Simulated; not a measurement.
# Energy ranking of SnPb₃S₄ structures

The calculation used DFT PBE, scalar-relativistic, plane waves, PAW. Settings: cutoff 420 eV, Γ-centred meshes spaced at most about 0.3 Å⁻¹, and about 0.25 Å⁻¹ or finer for metals (2π included), Gaussian smearing. No spin polarisation.

Formation energies are uncorrected and refer to the elements' standard structures at the same level. The references include grey tin.

All energies are static (0 K, no zero-point motion). Larger cells and other orderings weren't all tried, so the list isn't exhaustive. The k mesh leaves some 4 meV/atom of noise in the energy of each metallic cell. These runs have no spin–orbit coupling, which can matter for Pb. The zero gap of I4/mmm, P4/mmm, Pm-3m may come from the functional, which often closes small gaps. The reference form of S is held partly by dispersion forces, which this level lacks.

Invented guesses were relaxed alike, and ends that match in structure were merged. ΔE counts from the first row. Coordination counts S atoms around Pb and Sn (those within 1.25 times the shortest such distance or 1.15 times the sum of covalent radii; the shortest distance is added where it is long for a bond). The ends were matched against large subsets of the Crystallography Open Database and the Materials Project, so a missing match doesn't prove that a structure is unreported.

```tsv
#	reached from	type and space group	atoms	Å³/atom	coordination	ΔE (meV/atom)	gap on mesh (eV)	in databases
1	Sn and Pb ordered on rock salt sites	Cmmm (No. 65)	8	26.6	Sn 6 from 3.0 Å, Pb 6 from 3.0 Å	0	0.04	no match
2	Sn and Pb ordered on rock salt sites	I4/mmm (No. 139)	8	26.6	Sn 6 from 2.9 Å, Pb 6 from 3.0 Å	0	0.00	no match
3	Sn and Pb ordered on rock salt sites	P4/mmm (No. 123)	8	26.6	Sn 6 from 2.9 Å, Pb 6 from 3.0 Å	0	0.00	no match
4	Sn and Pb ordered on rock salt sites	Pm-3m (No. 221)	8	26.6	Sn 6 from 3.0 Å, Pb 6 from 3.0 Å	1	0.00	no match
```

The first two are tied within the noise. The first: Space group Cmmm (No. 65), orthorhombic, a = 8.444 Å, b = 11.943 Å, c = 4.223 Å. Around Sn lie 6 S at 2.95 Å; Pb on a site of symmetry 2/m has 6 S at 2.99 Å; Pb on a site of symmetry mmm is surrounded by 6 S at 3.02 Å; S on a site of symmetry 2mm has 2 Sn at 2.95 Å and 4 Pb at 2.99–3.02 Å; around S on a site of symmetry m2m lie 1 Sn at 2.95 Å and 5 Pb at 2.99–3.02 Å. Its energy over the elements is −0.51 eV/atom. Whether it is stable depends on the other phases of the system, which aren't compared here. An observed structure of this formula, if there is one, may be missing.

```
CELL_PARAMETERS angstrom
4.22224 -5.97146 0.00000
4.22224 5.97146 0.00000
0.00000 0.00000 4.22276
ATOMIC_POSITIONS crystal
Sn 0.00000 0.00000 0.50000
Pb 0.00000 0.50000 0.00000
Pb 0.50000 0.50000 0.50000
Pb 0.50000 0.00000 0.00000
S 0.75535 0.75535 0.00000
S 0.75272 0.24728 0.50000
S 0.24728 0.75272 0.50000
S 0.24466 0.24466 0.00000
```

The second: Space group I4/mmm (No. 139), tetragonal, a = 5.973 Å, c = 11.944 Å. Sn has 6 S at 2.94–2.99 Å; Pb on a site of symmetry -4m2 has 6 S at 2.99 Å; Pb on a site of symmetry 4/mmm has 6 S at 2.99–3.04 Å; S on a site of symmetry mmm is surrounded by 4 Pb at 2.99 Å and 2 Sn at 2.99 Å; 1 more site not described. Counting S atoms around Pb and Sn, the first has Sn 6 from 3.0 Å, Pb 6 from 3.0 Å and the second has Sn 6 from 2.9 Å, Pb 6 from 3.0 Å. Cells relaxed within their symmetry can be saddle points.

```
CELL_PARAMETERS angstrom
-2.98644 2.98644 5.97206
2.98644 -2.98644 5.97206
2.98644 2.98644 -5.97206
ATOMIC_POSITIONS crystal
Sn 0.50000 0.50000 0.00000
Pb 0.75000 0.25000 0.50000
Pb 0.25000 0.75000 0.50000
Pb 0.00000 0.00000 0.00000
S 0.00000 0.50000 0.50000
S 0.74589 0.74589 0.00000
S 0.50000 0.00000 0.50000
S 0.25411 0.25411 0.00000
```
